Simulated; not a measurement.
Single point with PBE, no spin polarisation. Cutoff 420 eV, PAW datasets, 5×5×5 Γ-centred k mesh, fermi-dirac filling (width 0.0168 eV).

Computed maps in the lattice plane spanned by a (left to right, 6.49 Å, 20 points from zero) and b (bottom to top, 6.49 Å, 20 points from zero), 102° apart, at height 0.000 along c. The fields are smooth PAW ones with compensation charges, not the true ones near nuclei.

Valence density. Digits on a logarithmic scale: 0 up to 0.03 e/Å³, each further digit a factor of 1.6, 9 from 1.3 e/Å³ up:
```
78974356888876435898
99753468876886435789
87533468856875434678
54322468888865322455
32112357888754222333
32111245677654323444
53211234677765445566
65310135699986556787
75310136999997678888
75311247999997788668
75211247999997788578
64211246899966688888
53111245677654578886
32111234444333456665
33221222222112234443
55542111111001122334
88764211111111112357
99875211223332113579
78985323455553224798
47985335677765335897
```

ELF. Ten even steps from '0' (0.00) to '9' (0.91):
```
05982179976999415982
89951399810899404998
98611699700798302799
53101799856886200245
00001689989864100001
32000367887542112344
86200134433222246899
98300022321122468999
98400022200012588789
97300123100013796006
87200123200023885017
85100122221234898789
72000122233224799999
20000012222223689997
00000001111001367631
56520000000000011112
99972000000000000158
88995000123432001699
02896002577886203895
00895027889998305980
```

Problem. The cell is BaAg$_{2}$SnS$_{4}$. Which atoms lie within 0.2 Å of this plane, and where (fractions of a and b)?

Solution. Ba at (0.00, 0.00), Sn at (0.50, 0.50), S at (0.48, 0.88), S at (0.87, 0.47). The whole cell:
```
Ba Sn Ag S
1.0
    -3.47676    3.66440    4.07391
     3.47676   -3.66440    4.07391
     3.47676    3.66440   -4.07391
Ba Sn Ag S
1 1 2 4
Cartesian
  0.0000 0.0000 0.0000
  0.0000 0.0000 4.0739
  0.0000 3.6644 1.5700
  3.4768 0.0000 2.5039
  1.4265 1.4356 2.6723
  2.0502 2.2288 -1.4016
  1.4265 -1.4356 5.4755
  2.0502 5.1000 1.4016
```

Origin: a known structure type with other elements, at an estimated volume, so it need not be a known compound.

Run time: the run behind this (8 atoms in its input) took 81 s of wall time on one thread (processor not recorded). The program was a development build.
